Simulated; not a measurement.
Method: DFT PBE, scalar-relativistic, plane waves, PAW. Settings: cutoff 420 eV, Γ-centred meshes spaced at most about 0.3 Å⁻¹ (2π included), Gaussian smearing. No spin polarisation.

All energies are static (0 K, no zero-point motion).

Two forms of Si3GeC4 were relaxed alike.

1.

```xyz
8
Lattice="4.4354 0.0000 0.0000 0.0000 4.4354 0.0000 0.0000 0.0000 4.4354" Properties=species:S:1:pos:R:3 pbc="T T T"
Si    0.0000    2.2177    0.0000
Si    0.0000    0.0000    2.2177
Si    2.2177    0.0000    0.0000
Ge    2.2177    2.2177    2.2177
C     1.0771    3.3583    3.3583
C     1.0771    1.0771    1.0771
C     3.3583    3.3583    1.0771
C     3.3583    1.0771    3.3583
```

2.

```xyz
8
Lattice="3.1307 0.0000 0.0000 -1.5653 2.7113 0.0000 0.0000 0.0000 10.2918" Properties=species:S:1:pos:R:3 pbc="T T T"
Si    0.0000    1.8075    2.5761
Si    1.5653    0.9038    5.1041
Si    1.5653    0.9038    0.0434
Ge    0.0000    1.8075    7.7122
C     0.0000    1.8075    4.4839
C     0.0000    1.8075    9.7225
C     1.5653    0.9038    1.9526
C     1.5653    0.9038    6.9994
```

Task: Which would you expect to be lower, and how large is the difference?

Result: Cell 1 is lower, by 11 meV/atom. Cell 1 has Si and Ge ordered on zinc blende sites, space group P-43m (No. 215), 10.9 Å³/atom and a gap of 1.64 eV on its mesh; cell 2 has Si and Ge ordered on wurtzite sites, space group P3m1 (No. 156), 10.9 Å³/atom and a gap of 2.23 eV. In cell 1, around Si lie 4 C at 1.90 Å; Ge is surrounded by 4 C at 1.98 Å; C has 3 Si at 1.90 Å and 1 Ge at 1.98 Å. In cell 2, around Si on its first site lie 4 C at 1.91 Å; Ge is surrounded by 4 C at 1.94–2.01 Å; C on its first site is surrounded by 4 Si at 1.91 Å; 5 more sites not described. Both come from invented guesses.

Kohn–Sham gaps at this level usually fall short of measured ones. Cells relaxed within their symmetry can be saddle points.
